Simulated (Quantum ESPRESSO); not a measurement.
**BAs (F-43m): zone-centre phonons**

Which modes does BAs (F-43m) have at the zone centre?

Main program and level: Quantum ESPRESSO 7.5; DFT LDA, scalar-relativistic, plane waves, PseudoDojo norm-conserving pseudopotentials.

**1. Set-up**

Symmetry: F-43m, No. 216, cubic system. Conventional cell: a = 4.777 Å, b = 4.777 Å, c = 4.777 Å, α = 90.00°, β = 90.00°, γ = 90.00°. Nearest to B lie 4 As at 2.07 Å. Nearest to As lie 4 B at 2.07 Å. Farther neighbours are not listed.

**2. A first look**

Before anything dear is run, a loose run with smearing shows whether this is a metal and how far the cell is from rest.

The input, probe.in:

```
&CONTROL
  calculation = 'scf'
  prefix      = 'x'
  outdir      = './tmp'
  pseudo_dir  = './pseudo'
  tprnfor     = .true.
  tstress     = .true.
  verbosity   = 'high'
/
&SYSTEM
  ibrav       = 0
  nat         = 2
  ntyp        = 2
  ecutwfc     = 88.0
  occupations = 'smearing'
  smearing    = 'gaussian'
  degauss     = 0.01
/
&ELECTRONS
  conv_thr         = 1.0d-07
  mixing_beta      = 0.7
  electron_maxstep = 100
/
ATOMIC_SPECIES
 B      10.8100  B.upf
 As     74.9216  As.upf
CELL_PARAMETERS angstrom
    -2.388500000    0.000000000    2.388500000
     0.000000000    2.388500000    2.388500000
    -2.388500000    2.388500000    0.000000000
ATOMIC_POSITIONS crystal
 B      0.000000000   0.000000000   0.000000000
 As     0.250000000   0.250000000   0.250000000
K_POINTS automatic
 6 6 6 0 0 0
```

Launch:

```bash
OMP_NUM_THREADS=1 mpirun -n 4 pw.x -nk 4 -in probe.in > probe.out
```

Log:

```text
[banners, grids, parts of the stress and lines that vanish by symmetry left out]
Program PWSCF v.7.5
     Message from routine setup:
     using ibrav=0 with symmetry is DISCOURAGED, use correct ibrav instead
[...]
kinetic-energy cutoff     =      88.0000  Ry
     charge density cutoff     =     352.0000  Ry
     scf convergence threshold =      1.0E-07
[...]
Exchange-correlation= SLA  PW   NOGX NOGC
                           (   1   4   0   0   0   0   0)
[...]
24 Sym. Ops. (no inversion) found
[...]
(     0          1          0      )
                  (     0          0          1      )
[...]
(  0.0000000  1.0000000  0.0000000 )
                  ( -0.0000000 -0.0000000  1.0000000 )
[...]
(     1          0         -1      )
                  (     0          0         -1      )
[...]
(  0.0000000  1.0000000  0.0000000 )
[...]
(    -1          0          1      )
                  (    -1          0          0      )
[...]
( -0.0000000 -0.0000000  1.0000000 )
                  (  0.0000000 -1.0000000 -0.0000000 )
[...]
number of k points=    16  Gaussian smearing, width (Ry)=  0.0100
[...]
End of self-consistent calculation
[...]
the Fermi energy is    11.6827 ev
!    total energy              =    -217.86885807 Ry
[...]
convergence has been achieved in   6 iterations
[...]
atom    1 type  1   force =     0.00000000    0.00000000   -0.00000000
     atom    2 type  2   force =    -0.00000000   -0.00000000    0.00000000
[...]
Total force =     0.000000     Total SCF correction =     0.000000
[...]
total   stress  (Ry/bohr**3)                   (kbar)     P=      -39.29
[...]
XML data file, charge density, pseudopotentials, collected wavefunctions

   JOB DONE.
```

The job ended after 2.2 s (4 MPI ranks of Arm Neoverse V2, shared host).

This step gave:

```yaml
volume_per_atom: 13.63 Å³
pressure: -3.929 GPa
gap_on_the_k_mesh: 1.239 eV
```

A gap of 1.2 eV opens on this mesh, so the crystal is taken as an insulator; the start stands at -3.9 GPa.

**3. Relaxing the cell and atoms**

The relaxation runs at a cutoff a fifth above that of the response, since stress converges more slowly with the basis than frequencies do. Forces and stress are brought to rest with tight thresholds.

The input, relax.in:

```
&CONTROL
  calculation   = 'vc-relax'
  prefix        = 'x'
  outdir        = './tmp'
  pseudo_dir    = './pseudo'
  tprnfor       = .true.
  tstress       = .true.
  forc_conv_thr = 2.0d-05
  etot_conv_thr = 1.0d-07
  nstep         = 40
/
&SYSTEM
  ibrav       = 0
  nat         = 2
  ntyp        = 2
  ecutwfc     = 106
  occupations = 'fixed'
  nbnd        = 11
/
&ELECTRONS
  conv_thr         = 1.0d-11
  mixing_beta      = 0.7
  electron_maxstep = 100
/
&IONS
/
&CELL
  press_conv_thr = 0.2
/
ATOMIC_SPECIES
 B      10.8100  B.upf
 As     74.9216  As.upf
CELL_PARAMETERS angstrom
    -2.388500000    0.000000000    2.388500000
     0.000000000    2.388500000    2.388500000
    -2.388500000    2.388500000    0.000000000
ATOMIC_POSITIONS crystal
 B      0.000000000   0.000000000   0.000000000
 As     0.250000000   0.250000000   0.250000000
K_POINTS automatic
 10 10 10 0 0 0
```

Launch:

```bash
OMP_NUM_THREADS=1 mpirun -n 4 pw.x -nk 4 -in relax.in > relax.out
```

Log:

```text
[banners, grids, parts of the stress and lines that vanish by symmetry left out]
[banner, memory and clock lines left out]
Program PWSCF v.7.5

[...]
kinetic-energy cutoff     =     106.0000  Ry
     charge density cutoff     =     424.0000  Ry
     scf convergence threshold =      1.0E-11
[...]
energy convergence thresh.=      1.0E-07
     force convergence thresh. =      2.0E-05
     press convergence thresh. =      2.0E-01
     Exchange-correlation= SLA  PW   NOGX NOGC
                           (   1   4   0   0   0   0   0)
[...]
24 Sym. Ops. (no inversion) found
[...]
number of k points=    47
[...]
End of self-consistent calculation
[...]
highest occupied, lowest unoccupied level (ev):    11.0596   12.1998
!    total energy              =    -217.87031148 Ry
[...]
convergence has been achieved in  11 iterations
[...]
atom    1 type  1   force =     0.00000000    0.00000000   -0.00000000
     atom    2 type  2   force =    -0.00000000   -0.00000000    0.00000000
     Total force =     0.000000     Total SCF correction =     0.000000
[...]
total   stress  (Ry/bohr**3)                   (kbar)     P=      -39.43
[...]
number of bfgs steps    =   0
[...]
CELL_PARAMETERS (angstrom)
[...]
ATOMIC_POSITIONS (crystal)
B               -0.0000000000       -0.0000000000        0.0000000000
As               0.2500000000        0.2500000000        0.2500000000
[...]
New effective cutoffs (rho, wfc):  429.63  107.43
[...]
End of self-consistent calculation
[...]
highest occupied, lowest unoccupied level (ev):    11.3871   12.5101
!    total energy              =    -217.87095897 Ry
[...]
convergence has been achieved in   6 iterations
[...]
atom    1 type  1   force =    -0.00000000    0.00000000   -0.00000000
     atom    2 type  2   force =    -0.00000000   -0.00000000    0.00000000
     Total force =     0.000000     Total SCF correction =     0.000000
[...]
total   stress  (Ry/bohr**3)                   (kbar)     P=      -11.97
[...]
number of bfgs steps    =   1
[...]
CELL_PARAMETERS (angstrom)
[...]
ATOMIC_POSITIONS (crystal)
B               -0.0000000000       -0.0000000000        0.0000000000
As               0.2500000000        0.2500000000        0.2500000000
[...]
New effective cutoffs (rho, wfc):  432.12  108.06
[...]
End of self-consistent calculation
[...]
highest occupied, lowest unoccupied level (ev):    11.5296   12.6451
!    total energy              =    -217.87101988 Ry
[...]
convergence has been achieved in   7 iterations
[...]
atom    1 type  1   force =    -0.00000000    0.00000000    0.00000000
     atom    2 type  2   force =     0.00000000    0.00000000    0.00000000
     Total force =     0.000000     Total SCF correction =     0.000000
[...]
total   stress  (Ry/bohr**3)                   (kbar)     P=        0.54
[...]
number of bfgs steps    =   2
[...]
CELL_PARAMETERS (angstrom)
[...]
ATOMIC_POSITIONS (crystal)
[...]
New effective cutoffs (rho, wfc):  432.02  108.03
[...]
End of self-consistent calculation
[...]
highest occupied, lowest unoccupied level (ev):    11.5234   12.6392
!    total energy              =    -217.87102000 Ry
[...]
convergence has been achieved in   6 iterations
[...]
atom    1 type  1   force =     0.00000000    0.00000000    0.00000000
     atom    2 type  2   force =    -0.00000000   -0.00000000   -0.00000000
     Total force =     0.000000     Total SCF correction =     0.000000
[...]
total   stress  (Ry/bohr**3)                   (kbar)     P=       -0.01
[...]
number of bfgs steps    =   3
[...]
small trust_radius: resetting bfgs history
[...]
CELL_PARAMETERS (angstrom)
[...]
ATOMIC_POSITIONS (crystal)
[...]
New effective cutoffs (rho, wfc):  432.02  108.03
[...]
End of self-consistent calculation
[...]
highest occupied, lowest unoccupied level (ev):    11.5235   12.6393
!    total energy              =    -217.87102000 Ry
[...]
convergence has been achieved in   3 iterations
[...]
atom    1 type  1   force =     0.00000000    0.00000000    0.00000000
     atom    2 type  2   force =     0.00000000    0.00000000   -0.00000000
     Total force =     0.000000     Total SCF correction =     0.000000
[...]
total   stress  (Ry/bohr**3)                   (kbar)     P=       -0.00
[...]
bfgs converged in   5 scf cycles and   4 bfgs steps
[...]
End of BFGS Geometry Optimization
     Final enthalpy           =    -217.8710199989 Ry
     File ./tmp/x.bfgs deleted, as requested
[...]
CELL_PARAMETERS (angstrom)
[...]
ATOMIC_POSITIONS (crystal)
B                0.0000000000       -0.0000000000        0.0000000000
As               0.2500000000        0.2500000000        0.2500000000
[...]
Final scf calculation at the relaxed structure.
[...]
kinetic-energy cutoff     =     106.0000  Ry
     charge density cutoff     =     424.0000  Ry
     scf convergence threshold =      1.0E-13
[...]
press convergence thresh. =      2.0E-01
     Exchange-correlation= SLA  PW   NOGX NOGC
                           (   1   4   0   0   0   0   0)
[...]
24 Sym. Ops. (no inversion) found
[...]
number of k points=    47
[...]
c_bands:  1 eigenvalues not converged
     c_bands:  1 eigenvalues not converged
     c_bands:  1 eigenvalues not converged
[...]
End of self-consistent calculation
[...]
highest occupied, lowest unoccupied level (ev):    11.5235   12.6393
!    total energy              =    -217.87101582 Ry
[...]
convergence has been achieved in  11 iterations
[...]
atom    1 type  1   force =     0.00000000    0.00000000    0.00000000
     atom    2 type  2   force =     0.00000000    0.00000000    0.00000000
     Total force =     0.000000     Total SCF correction =     0.000000
[...]
total   stress  (Ry/bohr**3)                   (kbar)     P=        0.01
[...]
XML data file, charge density, pseudopotentials, collected wavefunctions
```

Run time: 37 s. Hardware: 4 MPI ranks; 2.5 min of CPU time.

The steps of the relaxation:

| step | energy less that of the first step (eV) | largest force (eV/Å) | pressure (GPa) | volume (Å³) |
| --- | --- | --- | --- | --- |
| 1 | 0.0000 | 0.0000 | -3.94 | 27.25 |
| 2 | -0.0088 | 0.0000 | -1.20 | 26.71 |
| 3 | -0.0096 | 0.0000 | 0.05 | 26.48 |
| 4 | -0.0096 | 0.0000 | 0.00 | 26.49 |
| 5 | -0.0096 | 0.0000 | 0.00 | 26.49 |
| 6 | -0.0096 | 0.0000 | 0.00 | 26.49 |

| conventional cell, symmetrised | before | after | change |
| --- | --- | --- | --- |
| a (Å) | 4.777 | 4.732 | -0.9 % |
| b (Å) | 4.777 | 4.732 | -0.9 % |
| c (Å) | 4.777 | 4.732 | -0.9 % |
| volume (Å³/atom) | 13.63 | 13.24 | -2.8 % |

The relaxed structure:

```
CELL_PARAMETERS angstrom
-2.36595 0.00000 2.36595
0.00000 2.36595 2.36595
-2.36595 2.36595 0.00000
ATOMIC_POSITIONS crystal
B 0.00000 0.00000 0.00000
As 0.25000 0.25000 0.25000
```

The last row of the table of steps is pw.x's closing run on a basis chosen anew for the final cell, so its energy can jump.

Numbers from this step:

| Property | Result |
| --- | --- |
| volume per atom | 13.24 Å³ |
| pressure | 0.001 GPa |
| gap on the k-mesh | 1.116 eV |

The volume changes by -2.8 % from the cell with which this run began.

**4. Ground state**

Perturbation theory inherits every error of the wavefunctions, so the threshold is set near the limit of the arithmetic. With a gap, occupations are fixed, which also allows the response to an electric field.

The input, scf.in:

```
&CONTROL
  calculation = 'scf'
  prefix      = 'x'
  outdir      = './tmp'
  pseudo_dir  = './pseudo'
  tprnfor     = .true.
  tstress     = .true.
/
&SYSTEM
  ibrav       = 0
  nat         = 2
  ntyp        = 2
  ecutwfc     = 88.0
  occupations = 'fixed'
  nbnd        = 11
/
&ELECTRONS
  conv_thr         = 1.0d-12
  mixing_beta      = 0.7
  electron_maxstep = 100
/
ATOMIC_SPECIES
 B      10.8100  B.upf
 As     74.9216  As.upf
CELL_PARAMETERS angstrom
    -2.365945728    0.000000000    2.365945728
     0.000000000    2.365945728    2.365945728
    -2.365945728    2.365945728    0.000000000
ATOMIC_POSITIONS crystal
 B      0.000000000   0.000000000   0.000000000
 As     0.250000000   0.250000000   0.250000000
K_POINTS automatic
 12 12 12 0 0 0
```

Launch:

```bash
OMP_NUM_THREADS=1 mpirun -n 4 pw.x -nk 4 -in scf.in > scf.out
```

Log:

```text
[banners, grids, parts of the stress and lines that vanish by symmetry left out]
[banner, memory and clock lines left out]
Program PWSCF v.7.5

[...]
kinetic-energy cutoff     =      88.0000  Ry
     charge density cutoff     =     352.0000  Ry
     scf convergence threshold =      1.0E-12
[...]
Exchange-correlation= SLA  PW   NOGX NOGC
                           (   1   4   0   0   0   0   0)
[...]
24 Sym. Ops. (no inversion) found
[...]
number of k points=    72
[...]
End of self-consistent calculation
[...]
highest occupied, lowest unoccupied level (ev):    11.5235   12.6450
!    total energy              =    -217.87096783 Ry
[...]
convergence has been achieved in  11 iterations
[...]
atom    1 type  1   force =     0.00000000   -0.00000000    0.00000000
     atom    2 type  2   force =    -0.00000000   -0.00000000    0.00000000
     Total force =     0.000000     Total SCF correction =     0.000000
[...]
total   stress  (Ry/bohr**3)                   (kbar)     P=       -0.09
[...]
XML data file, charge density, pseudopotentials, collected wavefunctions
```

Wall time 9 s (4 MPI ranks); 36 s of CPU time.

Read from the output:

| Quantity | Value |
| --- | --- |
| pressure | -0.009 GPa |
| gap on the k-mesh | 1.121 eV |

The cell stands at -0.009 GPa, close enough for phonons.

[end of part 1 of 4]

[Host names and launcher messages were left out of these logs when they were recorded.]

[Logs are printed without paths, hosts, clocks, repeated set-up lines and the standing remarks that a program may print on its own settings, such as how far it seeks lower states.]

[Hosts, paths, dates, database ids (printed as entryN), source tags and the programs' standing remarks are cut or masked in the printed files.]
